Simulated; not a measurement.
These are results of DFT PBE, scalar-relativistic, plane waves, PAW, not measurements. All cells share a 420 eV cutoff and Γ-centred k meshes spaced at most about 0.3 Å⁻¹ (about 0.25 or finer for metals, 2π included). Collinear spin in cells that started with moments and kept them past the coarse steps, no spin elsewhere.

All energies are static (0 K, no zero-point motion).

Two forms of TePtS₃ were relaxed alike.

A. (site moments Pt 0.9; S 0.3 (×3) μB)

```xyz
5
Lattice="5.0084 0.0000 0.0000 0.0000 5.0084 0.0000 0.0000 0.0000 5.0084" Properties=species:S:1:pos:R:3 pbc="T T T"
Te    0.0000    0.0000    0.0000
Pt    2.5042    2.5042    2.5042
S     2.5042    0.0000    0.0000
S     0.0000    2.5042    0.0000
S     0.0000    0.0000    2.5042
```

B. (no spin)

```xyz
5
Lattice="2.2132 -5.1711 0.0000 2.2132 5.1711 0.0000 0.0000 0.0000 5.7111" Properties=species:S:1:pos:R:3 pbc="T T T"
Te    2.2132    0.0000    0.0000
Pt    0.0000    0.0000    2.8555
S     1.1066   -2.5856    0.0000
S     1.1066    2.5856    0.0000
S     2.2132    0.0000    2.8555
```

Question: Which is lower in energy, and by how much?

Answer: B is lower, by 0.74 eV/atom. A has the cubic perovskite type, space group Pm-3m (No. 221), 25.1 Å³/atom and no gap on its mesh; B has space group Cmmm (No. 65), 26.1 Å³/atom and no gap. Counting S or Te atoms around Pt (for each partner element, those within 1.25 times its shortest distance or 1.15 times the sum of covalent radii, where it is the nearest in units of that sum or under 1.3; the shortest distance is added where it is long for a bond), A has Pt 12 from 3.5 Å and B has Pt 2. B holds S–S chains (shortest 2.21 Å); in A the shortest S–S distance is 3.54 Å. Their magnetic states differ too. The lower one is the more open, so pressure narrows the difference. Even the lower one lies +0.50 eV/atom against the reference forms of the elements (uncorrected), so neither is stable at this level. Both come from invented guesses. A third cell relaxed alike, in P4mm, lies 278 meV/atom below the lower of the two.

Spin–orbit coupling, which can matter for Pt and Te, is left out. Another magnetic order may lie lower. Cells relaxed within their symmetry can be saddle points.

Run times: 3 of the runs behind this (PBE cell relaxation; inputs of 5 atoms) took 63 s to 5.7 min of wall time each, on one thread of Arm Neoverse V2. Launch command: `dft run input.yaml --threads 1 --pin off --max-ram 2560MiB --backend cpu --events-out ev --progress --plain --runs-dir out`. The hosts were shared with other jobs. The program was a development build.
